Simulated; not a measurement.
# Two states of NaNiO$_{2}$

```
O Na Ni
1.0
     4.04207    5.14485    0.00000
     1.34783   -5.14485    0.00000
     1.34602   -0.03292    3.11552
O Na Ni
4 2 2
Cartesian
  2.6935 1.1530 2.8663
  5.3885 1.1530 2.8663
  1.3474 -1.1859 0.2492
  4.0424 -1.1859 0.2492
  2.6944 -2.5889 1.5578
  4.0415 2.5560 1.5578
  0.0000 0.0000 0.0000
  2.6950 0.0000 0.0000
```

Level: r2SCAN; 500 eV; 4×5×6 Γ-centred mesh; fermi-dirac occupations (width 0.1 eV); the program, fixed geometry.

State A: Ni7 up, Ni8 up (collinear spin). State B: Ni7 up, Ni8 down (collinear spin).

**Question.** Compare the two self-consistent states.

**Answer.** State A is lower by 8.3 meV an atom at zero smearing; in free energy at this smearing B lies +9.1 meV an atom from A.

```json
{"state": "A", "free energy (meV/atom)": "0.0", "largest moment in a small sphere (μB)": "0.69", "net moment (μB/cell)": "2.00", "gap on mesh (eV)": "0.31", "pressure (GPa)": "3.2", "largest force (eV/Å)": "0.61"}
{"state": "B", "free energy (meV/atom)": "9.1", "largest moment in a small sphere (μB)": "0.60", "net moment (μB/cell)": "0.00", "gap on mesh (eV)": "0.71", "pressure (GPa)": "3.8", "largest force (eV/Å)": "0.76"}
```

Origin: a known structure type with other elements, at an estimated volume, so it need not be a known compound. Caveats: an odd or shifted mesh can miss the band edges, so this level's true gap may be smaller; gaps of Fe, Co and Ni magnets come out low on these datasets.

Cost: of two timed runs behind this (inputs of 8 atoms), the shorter took 2.2 min of wall time and the longer 2.5 min, on one thread (processor not recorded). The program was a development build.
